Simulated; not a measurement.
# NiF2: stable or not

It was reached by relaxing an invented guess, and it needn't be the stable form of this composition.

The calculation used DFT PBE, scalar-relativistic, plane waves, PAW. The final run on the 12-atom cell used 420 eV, a Γ-centred 6×6×6 mesh, 0.02 eV smearing and collinear spin.

```
Ni F
1.0
     3.08203    1.77941    5.06118
    -3.08203    1.77941    5.06118
     0.00000   -3.55882    5.06118
Ni F
4 8
Direct
  0.50000 0.00000 0.00000
  0.00000 0.50000 0.00000
  0.00000 0.00000 0.50000
  0.00000 0.00000 0.00000
  0.76783 0.76783 0.19683
  0.19683 0.76783 0.76783
  0.23217 0.23217 0.80317
  0.23217 0.80317 0.23217
  0.80317 0.23217 0.23217
  0.76783 0.19683 0.76783
  0.23246 0.23246 0.23246
  0.76754 0.76754 0.76754
```

Energies over the elements count from the elements' standard structures at the same level (F₂ as a molecule), with no fitted energy shifts.

Question: These tests were run: energy against the elements; random kick, then relaxation without symmetry; elastic tensor. What do they show?

Answer:

```
                                         test                   result
                  energy against the elements           −1.633 eV/atom
random kick, then relaxation without symmetry                  returns
                               elastic tensor  least eigenvalue 14 GPa
```

It fails none of these tests. Other phases of the system weren't compared here, so this isn't yet thermodynamic stability. Phonons away from Γ weren't computed.

No Hubbard U is applied to the 3d shell of Ni. The magnetic state reached may not be the lowest. The kick test ran on a coarse mesh. The run for the elastic tensor used a 6×6×6 k mesh. The cell carries site moments Ni 1.6 (×3), -1.6; F 0.1 (×2) μB.

Wall-clock times with 12 atoms in the input, where recorded: PBE single point, 6.8 s; PBE cell relaxation, 59 s; PBE elastic-constant run, 17 min. They ran on 4 threads of Arm Neoverse V1. Launch command: `dft run input.yaml --threads 4 --pin off --max-ram 8192MiB --backend cpu --events-out ev --progress --plain --runs-dir out`. Each time covers all that its run computed. The hosts were shared with other jobs. The program was a development build.
